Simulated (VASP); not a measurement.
# SrTe in VASP: one cell, several levels of theory, part 2 of 2

VASP 6.6.1, plane waves, PAW.

## 3. r2SCAN at this geometry

Contents of INCAR:

```
ENCUT = 520.000000
SIGMA = 0.010000
EDIFF = 1.00e-07
ALGO = Normal
METAGGA = R2SCAN
PREC = Accurate
IBRION = -1
ISIF = 2
ISMEAR = 0
NBANDS = 15
NELM = 120
NSW = 0
LASPH = .TRUE.
LCHARG = .FALSE.
LWAVE = .FALSE.
LREAL = .FALSE.
```

Contents of KPOINTS:

```
KPOINTS created by Atomic Simulation Environment
0
Gamma
6 6 6
0 0 0
```

Contents of KPOINTS_OPT:

```
special points
6
Reciprocal
0.0000000000 0.0000000000 0.0000000000 1
0.5000000000 0.0000000000 0.5000000000 1
0.6250000000 0.2500000000 0.6250000000 1
0.3750000000 0.3750000000 0.7500000000 1
0.5000000000 0.5000000000 0.5000000000 1
0.5000000000 0.2500000000 0.7500000000 1
```

Contents of POSCAR:

```
Sr Te
 1.0000000000000000
     0.0000000000000000    3.3527582036000001    3.3359944124999998
     3.3527582036000001    0.0000000000000000    3.3359944124999998
     3.3527582036000001    3.3527582036000001    0.0000000000000000
 Sr  Te
   1   1
Cartesian
  0.0000000000000000  0.0000000000000000  0.0000000000000000
  3.3527582036000001  3.3527582036000001  3.3359944124999998
```

Launch:

```
$ mpirun -np 1 vasp_std
```

Printed to the terminal (iteration lines stand in OSZICAR):

```text
POSCAR found type information on POSCAR SrTe
 POSCAR found :  2 types and       2 ions
 -----------------------------------------------------------------------------
|                                                                             |
|                                                                             |
|     You enforced a specific xc type in the INCAR file but a different       |
|     I HOPE YOU KNOW WHAT YOU ARE DOING!                                     |
|                                                                             |
 -----------------------------------------------------------------------------

 LDA part: xc-table for (None), standard interpolation
 POSCAR, INCAR and KPOINTS ok, starting setup
 FFT: planning ... GRIDC
 FFT: planning ... GRID_SOFT
 FFT: planning ... GRID
 WAVECAR not read
 entering main loop
 Start KPOINTS_OPT (optional k-point list driver)
k-point batch [1-6\6]
```

OSZICAR:

```text
N       E                     dE             d eps       ncg     rms          rms(c)
DAV:   1     0.282159700741E+02    0.28216E+02   -0.69796E+03   900   0.951E+02
DAV:   2    -0.443826012055E+02   -0.72599E+02   -0.67185E+02  1173   0.180E+02
DAV:   3    -0.485895886491E+02   -0.42070E+01   -0.41659E+01  1440   0.362E+01
DAV:   4    -0.486942659269E+02   -0.10468E+00   -0.10460E+00  1161   0.553E+00
DAV:   5    -0.486965262994E+02   -0.22604E-02   -0.22603E-02  1321   0.725E-01    0.129E+01
DAV:   6    -0.445923047337E+02    0.41042E+01   -0.19377E+00  1261   0.704E+00    0.759E+00
DAV:   7    -0.445862883976E+02    0.60163E-02   -0.26398E-01  1117   0.364E+00    0.246E+00
DAV:   8    -0.445972237492E+02   -0.10935E-01   -0.35367E-02  1097   0.133E+00    0.959E-01
DAV:   9    -0.445960341802E+02    0.11896E-02   -0.32581E-03   984   0.355E-01    0.284E-01
DAV:  10    -0.445958692205E+02    0.16496E-03   -0.13801E-03  1159   0.188E-01    0.867E-02
DAV:  11    -0.445959410445E+02   -0.71824E-04   -0.16696E-04   956   0.826E-02    0.408E-02
DAV:  12    -0.445959397711E+02    0.12735E-05   -0.14190E-05  1218   0.234E-02    0.232E-02
DAV:  13    -0.445959407150E+02   -0.94394E-06   -0.36182E-06  1026   0.145E-02    0.758E-03
DAV:  14    -0.445959406448E+02    0.70234E-07   -0.41948E-07  1096   0.501E-03
   1 F= -.44595941E+02 E0= -.44595941E+02  d E =-.524744E-73
       N       E                     dE             ncg
DAV:   1     0.593873066637E+03   -0.29259E+04      180
DAV:   2     0.140940110338E+03   -0.45293E+03      250
DAV:   3     0.116394674989E+03   -0.24545E+02      253
DAV:   4     0.115430339533E+03   -0.96434E+00      255
DAV:   5     0.115421162412E+03   -0.91771E-02      237
DAV:   6     0.115420997867E+03   -0.16455E-03      232
DAV:   7     0.115420995588E+03   -0.22787E-05      253
DAV:   8     0.115420995557E+03   -0.30814E-07      198
```

Parts of OUTCAR:

```text
k-points           NKPTS =     30   k-points in BZ     NKDIM =     30   number of bands    NBANDS=     15

   NELECT =      16.0000    total number of electrons

   dimension x,y,z NGX =    36 NGY =   36 NGZ =   36
   dimension x,y,z NGXF=    72 NGYF=   72 NGZF=   72

  energy-cutoff  :      520.00
  volume of cell :       75.00
      direct lattice vectors                 reciprocal lattice vectors
     0.000000000  3.352758204  3.335994412    -0.149130945  0.149130945  0.149880347
     3.352758204  0.000000000  3.335994412     0.149130945 -0.149130945  0.149880347
     3.352758204  3.352758204  0.000000000     0.149130945  0.149130945 -0.149880347

 k-points in reciprocal lattice and weights: KPOINTS created by Atomic Simulation Env
   0.00000000  0.00000000  0.00000000       0.005
   0.16666667  0.00000000  0.00000000       0.037
   0.33333333  0.00000000  0.00000000       0.037
   0.50000000  0.00000000  0.00000000       0.019
   0.16666667  0.16666667  0.00000000       0.009
   0.33333333  0.16666667  0.00000000       0.037
   0.50000000  0.16666667  0.00000000       0.037
  -0.33333333  0.16666667  0.00000000       0.037
[... 22 more k-points ...]

 E-fermi :   2.6529

 k-point     1 :       0.0000    0.0000    0.0000
  band No.  band energies     occupation
      1     -33.4087      2.00000
      2     -14.7737      2.00000
      3     -14.7737      2.00000
      4     -14.7725      2.00000
      5      -7.6993      2.00000
      6       2.5218      2.00000
      7       2.5218      2.00000
      8       2.5271      2.00000
      9       6.0653      0.00000
     10       6.2485      0.00000
     11       6.2485      0.00000
     12       6.2818      0.00000
     13       6.9284      0.00000
     14       6.9506      0.00000
     15      10.6483      0.00000

 k-point     2 :       0.1667    0.0000    0.0000
  band No.  band energies     occupation
      1     -33.4077      2.00000
      2     -14.8039      2.00000
      3     -14.7750      2.00000
      4     -14.7740      2.00000
      5      -7.5522      2.00000
      6       1.5524      2.00000
      7       2.1770      2.00000
      8       2.1800      2.00000
      9       6.1928      0.00000
     10       6.6142      0.00000
     11       6.6314      0.00000
     12       7.3380      0.00000
     13       7.6317      0.00000
     14       7.6606      0.00000
     15      11.4765      0.00000

 k-point     3 :       0.3333    0.0000    0.0000
  band No.  band energies     occupation
      1     -33.4057      2.00000
      2     -14.8634      2.00000
      3     -14.7777      2.00000
      4     -14.7761      2.00000
      5      -7.2346      2.00000
      6       0.2674      2.00000
      7       1.6581      2.00000
      8       1.6597      2.00000
      9       6.4432      0.00000
     10       7.5207      0.00000
     11       7.5286      0.00000
     12       8.7540      0.00000
     13       9.1866      0.00000
     14       9.2196      0.00000
     15      11.2940      0.00000

 k-point     4 :       0.5000    0.0000    0.0000
  band No.  band energies     occupation
      1     -33.4047      2.00000
      2     -14.8923      2.00000
      3     -14.7789      2.00000
      4     -14.7771      2.00000
      5      -7.0608      2.00000
      6      -0.2553      2.00000
      7       1.4475      2.00000
      8       1.4484      2.00000
      9       6.8938      0.00000
     10       8.2392      0.00000
     11       8.4002      0.00000
     12       8.4125      0.00000
     13       9.6911      0.00000
     14       9.7379      0.00000
     15      10.9256      0.00000

 k-point     5 :       0.1667    0.1667    0.0000
  band No.  band energies     occupation
      1     -33.4074      2.00000
      2     -14.7992      2.00000
      3     -14.7818      2.00000
      4     -14.7818      2.00000
      5      -7.5193      2.00000
      6       1.2995      2.00000
      7       2.2237      2.00000
      8       2.2237      2.00000
      9       5.7136      0.00000
     10       6.6679      0.00000
     11       7.1263      0.00000
     12       7.1906      0.00000
     13       7.1906      0.00000
     14       8.9432      0.00000
     15      11.7816      0.00000

 k-point     6 :       0.3333    0.1667    0.0000
  band No.  band energies     occupation
      1     -33.4057      2.00000
      2     -14.8414      2.00000
      3     -14.7871      2.00000
      4     -14.7844      2.00000
      5      -7.3018      2.00000
      6       0.5498      2.00000
      7       1.6923      2.00000
      8       1.8575      2.00000
      9       5.7803      0.00000
     10       7.3970      0.00000
     11       7.6715      0.00000
     12       8.2742      0.00000
     13       8.3291      0.00000
     14       9.8202      0.00000
     15      11.3339      0.00000

 k-point     7 :       0.5000    0.1667    0.0000
  band No.  band energies     occupation
      1     -33.4043      2.00000
      2     -14.8752      2.00000
      3     -14.7917      2.00000
      4     -14.7858      2.00000
      5      -7.1054      2.00000
      6       0.0433      2.00000
      7       1.2812      2.00000
      8       1.5216      2.00000
      9       6.5310      0.00000
     10       8.0372      0.00000
     11       8.5621      0.00000
     12       8.5868      0.00000
     13       9.1011      0.00000
     14       9.6471      0.00000
     15      10.8304      0.00000

 k-point     8 :      -0.3333    0.1667    0.0000
  band No.  band energies     occupation
      1     -33.4047      2.00000
      2     -14.8672      2.00000
      3     -14.7971      2.00000
      4     -14.7791      2.00000
      5      -7.1416      2.00000
      6       0.1324      2.00000
      7       1.3844      2.00000
      8       1.4896      2.00000
      9       6.9524      0.00000
     10       7.6612      0.00000
     11       8.0085      0.00000
     12       8.4093      0.00000
     13       8.6782      0.00000
     14      10.7759      0.00000
     15      10.9032      0.00000

 k-point     9 :      -0.1667    0.1667    0.0000
  band No.  band energies     occupation
      1     -33.4064      2.00000
      2     -14.8307      2.00000
      3     -14.7894      2.00000
      4     -14.7737      2.00000
      5      -7.3705      2.00000
      6       0.7946      2.00000
      7       1.7825      2.00000
      8       1.8693      2.00000
      9       6.5920      0.00000
     10       6.8304      0.00000
     11       7.1368      0.00000
     12       7.5367      0.00000
     13       8.8390      0.00000
     14       9.0842      0.00000
     15      11.4092      0.00000

 k-point    10 :       0.3333    0.3333    0.0000
  band No.  band energies     occupation
      1     -33.4046      2.00000
      2     -14.8385      2.00000
      3     -14.7981      2.00000
      4     -14.7981      2.00000
      5      -7.2801      2.00000
      6       0.4931      2.00000
      7       1.8727      2.00000
      8       1.8727      2.00000
      9       4.9472      0.00000
     10       7.2974      0.00000
     11       7.5873      0.00000
     12       8.8335      0.00000
     13       8.8335      0.00000
     14       9.6236      0.00000
     15      11.9946      0.00000

 k-point    11 :       0.5000    0.3333    0.0000
  band No.  band energies     occupation
      1     -33.4036      2.00000
      2     -14.8490      2.00000
      3     -14.8121      2.00000
      4     -14.7995      2.00000
      5      -7.1924      2.00000
      6       0.5225      2.00000
      7       1.3212      2.00000
      8       1.6797      2.00000
      9       5.2976      0.00000
     10       7.8381      0.00000
     11       8.2196      0.00000
     12       8.7913      0.00000
     13       8.9625      0.00000
     14       9.1920      0.00000
     15      11.3577      0.00000

 k-point    12 :      -0.3333    0.3333    0.0000
  band No.  band energies     occupation
      1     -33.4036      2.00000
      2     -14.8462      2.00000
      3     -14.8290      2.00000
      4     -14.7900      2.00000
      5      -7.1213      2.00000
      6       0.4852      2.00000
      7       0.9070      2.00000
      8       1.4973      2.00000
      9       6.4181      0.00000
     10       8.1198      0.00000
     11       8.1246      0.00000
     12       8.2854      0.00000
     13       9.4417      0.00000
     14       9.5234      0.00000
     15      11.3313      0.00000

[... the tables of k-points 13 to 30 left out ...]

  Total        0.0752434      0.0752434      0.2499769      0.0000000     -0.0000000      0.0000000
  in kB        1.6073833      1.6073833      5.3401165      0.0000000     -0.0000000      0.0000000
  external PRESSURE =       2.8516277 kB  Pullay stress =       0.0000000 kB

 POSITION                                       TOTAL-FORCE (eV/Angst)
 -----------------------------------------------------------------------------------
      0.00000      0.00000      0.00000         0.000000     -0.000000     -0.000000
      3.35276      3.35276      3.33599        -0.000000      0.000000      0.000000
 -----------------------------------------------------------------------------------
    total drift:                                0.000000      0.000000      0.000000

  FREE ENERGIE OF THE ION-ELECTRON SYSTEM (eV)
  ---------------------------------------------------
  free  energy   TOTEN  =       -44.5959406448 eV

  energy  without entropy=      -44.5959406448  energy(sigma->0) =      -44.59594064
```

Hardware: 1 MPI rank of Intel Xeon Platinum 8488C, shared host.

The levels at the points of KPOINTS_OPT are read from vasprun.xml.

Band energies at the special points (eV, zero at the top of v, the last band that the electrons fill by count):

```
point    v−1      v     c   c+1
    Γ  -0.01   0.00  3.54  3.72
    X  -0.75  -0.74  2.13  4.54
    U  -1.71  -0.95  3.25  5.52
    K  -1.71  -0.96  3.25  5.52
    L  -1.08  -1.08  4.37  5.71
    W  -1.56  -1.47  4.38  4.38
```

The r2SCAN gap is 2.13 eV and indirect (Γ to (0.50, 0.50, 0.00)), with 2.87 eV as the least direct one. The pressure is 0.29 GPa; the forces vanish within 0.01 eV/Å.

## 4. Summary

What follows sums up all 2 parts.

| level | gap (eV) | pressure (GPa) | unnamed code: gap (eV) | unnamed code: pressure (GPa) |
| --- | --- | --- | --- | --- |
| PBE | 1.73 | 0.46 | 1.75 | 0.37 |
| r2SCAN | 2.13 | 0.29 | 2.15 | 0.19 |

In words: The gap spans 1.73 eV (PBE) to 2.13 eV (r2SCAN). Spin-orbit coupling is left out, though the cell holds Te (Z = 52); in an element this heavy it can shift bands and gaps by tenths of an eV. The two programs agree on the gap within 0.04 eV, far less than the spread between functionals. The two codes have different PAW datasets and cutoffs. VASP's cell holds 16 valence electrons and the unnamed code's 26.

Wall time of the runs with 2 atoms in the input: PBE single point, 49 s; r2SCAN single point, 1.7 min. They ran on one MPI rank of Intel Xeon Platinum 8488C. This isn't a like-for-like benchmark. The machines were shared, so the times are rough.
